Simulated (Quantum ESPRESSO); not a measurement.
**TePd in Quantum ESPRESSO: the effect of target pressure**

TePd:

```
Pd Te
1.0
     4.03477    0.00000    0.00000
    -2.01739    3.49422    0.00000
     0.00000    0.00000    3.93774
Pd Te
1 1
Direct
  0.00000 0.00000 0.00000
  0.66667 0.33333 0.50000
```

Measurements of this composition are mostly on another form, of space group No. 194.

Alike in all runs:

| Property | Result |
| --- | --- |
| Program | Quantum ESPRESSO 7.5 |
| Task | phonons |
| Functional | PBEsol |
| Potentials or basis | GBRV 1.5 PBEsol |
| Cutoff | 612 eV |
| Density cutoff | 4898 eV |
| k mesh | 6 × 6 × 5 |
| Occupations | cold, width 0.2 eV |
| Spin | no spin polarisation |

Each run relaxes the cell or the atoms first.

Q: One run gave: relaxed volume 16.23 Å³/atom; highest phonon frequency 231 cm⁻¹. Which target pressure did it use?
A. 5 GPa
B. 40 GPa
C. 20 GPa
D. 10 GPa
E. 0 GPa

A: B.

| target pressure | relaxed volume (Å³/atom) | highest phonon frequency (cm⁻¹) |
| --- | --- | --- |
| 0 GPa | 21.99 | 105 |
| 5 GPa | 20.67 | 144 |
| 10 GPa | 19.87 | 160 |
| 20 GPa | 17.64 | 188 |
| 40 GPa | 16.23 | 231 |

Caveats: the mesh is thin for the phonons of a metal; the volume moved by over 15 % at a fixed basis, so the end points are rough; the cell is more than 3 GPa from zero pressure, which shifts response properties (some runs).

Cost: 5 timed runs behind this (PBEsol phonon) took 4.6 to 7.7 min of wall time each (median 6.9 min), on one thread of AMD EPYC 7R43 (Zen 3). The hosts were shared with other jobs.
